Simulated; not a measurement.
Computed with an electronic-structure code, DFT PBE, scalar-relativistic, plane waves, PAW. The screen uses 420 eV, coarse Γ-centred meshes (up to 0.6 Å⁻¹ on the start cell), Gaussian smearing of 0.2 eV, tolerances of 0.08 eV/Å and 0.8 GPa and 16 steps at most, with the symmetry of each start kept. No spin polarisation. Energies are free energies per atom, good to about 0.1 eV/atom between metallic cells, end volumes are rough, and groups of ends are read at 0.1 Å.

Two unrelaxed guesses for BeTe6:

A.

```
CELL_PARAMETERS angstrom
4.10000 0.00000 0.00000
0.00000 4.10000 0.00000
0.00000 0.00000 12.15000
ATOMIC_POSITIONS crystal
Be 0.00000 0.00000 0.00000
Te 0.50000 0.00000 0.88400
Te 0.00000 0.50000 0.11600
Te 0.00000 0.00000 0.36500
Te 0.50000 0.50000 0.36500
Te 0.00000 0.00000 0.63500
Te 0.50000 0.50000 0.63500
```

B.

```
CELL_PARAMETERS angstrom
6.94566 0.00000 0.00000
0.00000 6.94566 0.00000
0.00000 0.00000 5.47523
ATOMIC_POSITIONS crystal
Be 0.50000 0.50000 0.00000
Te 0.00000 0.50000 0.26168
Te 0.50000 0.00000 0.26168
Te 0.00000 0.50000 0.73832
Te 0.50000 0.00000 0.73832
Te 0.00000 0.00000 0.00000
Te 0.00000 0.00000 0.50000
```

Question: Which is lower as given, and which after relaxing?

Answer: As given, A is lower by 0.65 eV/atom. Relaxed, A is lower by 0.33 eV/atom, so the order holds. A goes from P-4m2 at 29.2 Å³/atom to P-4m2 at 31.5 Å³/atom and gains 0.11 eV/atom. B goes from P4/mmm at 37.7 Å³/atom to P4/mmm at 28.7 Å³/atom and gains 0.42 eV/atom. The closest pair in A goes from Be–Te at 2.49 Å to Be–Te at 2.52 Å. The closest pair in B goes from Te–Te at 2.61 Å to Be–Te and Te–Te at 3.13 Å. At the end: counting Te atoms around Be (those within 1.25 times the shortest such distance or 1.15 times the sum of covalent radii, 1.27 where that leaves under three; a plus sign parts nearer from farther groups; the shortest distance is added where it exceeds 1.18 times the sum of covalent radii), A has Be 4 and B has Be 8+4 from 3.1 Å. A holds Te–Te nets (shortest 2.94 Å); in B the shortest Te–Te distance is 3.13 Å, near bonding range too.

No dispersion correction is applied, so the spacing and binding between layers, chains or molecules are poorly described (P-4m2), and this can change margins and order among such cells. Spin–orbit coupling, which can matter for Te, is left out.

Timing: of two of the runs behind this (PBE cell relaxation; inputs of 7 atoms), the shorter needed 1.8 min of wall time and the longer 2.6 min, on one thread of Arm Neoverse V2. Launch command: `dft run input.yaml --threads 1 --pin off --max-ram 2560MiB --backend cpu --events-out ev --progress --plain --runs-dir out`. The hosts were shared, so the times are rough. The program was a development build.
